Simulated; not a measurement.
H started in the widest void in rocksalt CaO, 65 atoms, charge +1

All numbers come from an electronic-structure code (PAW, plane waves, no spin–orbit coupling) at the single k point (¼, ¼, ¼) without its symmetry partners. The atoms were relaxed with PBEsol in a fixed cell; other functionals are single points on those atoms unless said otherwise. The valence top and gap of the host come from its small cell on a dense mesh, with the band extrema sought between the mesh points, lined up by the mean potential, PBEsol gap 3.54 eV, HSE06 gap 5.31 eV. The charge correction uses an assumed dielectric constant of 11.9.

Relaxed structure:

```
O Ca H
1.0
     9.53520    0.00000    0.00000
     0.00000    9.53520    0.00000
     0.00000    0.00000    9.53520
O Ca H
32 32 1
Cartesian
  2.3973 0.0345 0.0343
  2.3847 0.0105 4.7863
  2.3847 4.7866 0.0102
  2.3831 4.7276 4.7273
  7.1654 0.0128 0.0126
  7.1552 0.0095 4.7721
  7.1552 4.7724 0.0093
  7.1504 4.7644 4.7641
  0.0326 2.3991 0.0343
  0.0086 2.3866 4.7863
  0.0110 7.1673 0.0126
  0.0078 7.1571 4.7720
  4.7846 2.3866 0.0103
  4.7258 2.3849 4.7276
  4.7705 7.1571 0.0093
  4.7625 7.1522 4.7641
  0.0326 0.0345 2.3989
  0.0110 0.0128 7.1670
  0.0086 4.7866 2.3863
  0.0078 4.7723 7.1568
  4.7846 0.0105 2.3863
  4.7705 0.0096 7.1568
  4.7259 4.7279 2.3846
  4.7625 4.7644 7.1520
  2.4195 2.4214 2.4212
  2.3882 2.3901 7.1983
  2.3882 7.1985 2.3898
  2.3888 7.1576 7.1573
  7.1964 2.3902 2.3899
  7.1557 2.3906 7.1574
  7.1557 7.1577 2.3903
  7.1547 7.1565 7.1562
  0.0111 0.0130 0.0128
  9.5322 9.5341 4.7871
  9.5322 4.7873 9.5338
  0.0023 4.7767 4.7765
  4.7854 9.5342 9.5339
  4.7749 0.0041 4.7765
  4.7750 4.7768 0.0038
  4.7550 4.7568 4.7566
  2.4054 2.4073 9.4929
  2.3427 2.3445 4.9559
  2.3907 7.1823 9.5184
  2.3881 7.1646 4.7946
  7.1802 2.3926 9.5185
  7.1627 2.3899 4.7946
  7.1577 7.1596 9.5322
  7.1497 7.1515 4.7818
  2.4054 9.4932 2.4071
  2.3907 9.5187 7.1820
  2.3427 4.9562 2.3442
  2.3881 4.7948 7.1643
  7.1803 9.5188 2.3923
  7.1577 9.5325 7.1594
  7.1627 4.7949 2.3897
  7.1497 4.7821 7.1513
  9.4912 2.4073 2.4070
  9.5168 2.3926 7.1820
  9.5168 7.1823 2.3923
  9.5306 7.1596 7.1593
  4.9537 2.3447 2.3444
  4.7930 2.3900 7.1644
  4.7930 7.1647 2.3897
  4.7802 7.1516 7.1513
  2.9842 2.9876 2.9874
```

Chemical potentials μ are those of reference phases of the elements at zero temperature by the same functional (the usual solids, diamond for C, grey Sn, and the molecules H2, N2, O2, F2, Cl2, Br2 and S8).

```tsv
functional	E(defect) − E(host) − Σ nμ + q·E_VBM (eV)	monopole (eV)	alignment (eV)	formation energy at E_F = VBM (eV)	moment (μB)	wall time, shared host
PBEsol	-1.14	0.18	0.01	-0.95	0 (no spin)	15 s on NVIDIA GB300 (relaxation)
HSE06	-2.00	0.18	0.01	-1.81	0 (no spin)	22 s on NVIDIA GB300
```

How does the monopole term follow by hand for this cubic cell?

q²·α·e²/(4πε₀)/(2εL) with the Madelung constant α = 2.837 and e²/4πε₀ = 14.40 eV·Å: 1 × 2.837 × 14.40 / (2 × 11.9 × 9.535) = 0.18 eV.

HSE06 one-electron levels near the gap (the ten most localised at most), from the host's valence top, not corrected for the charge's images:

```
level (eV)  spin  filling  atoms sharing it  element of the atom with most weight
     -0.19  both     2.00              30.9                                spread
     -0.19  both     2.00              30.9                                spread
```

All elements are taken at their own reference at once; growth conditions shift these energies, within the limits that competing phases set.

One k point and a cell of this size can leave errors of several tenths of an eV in such numbers.
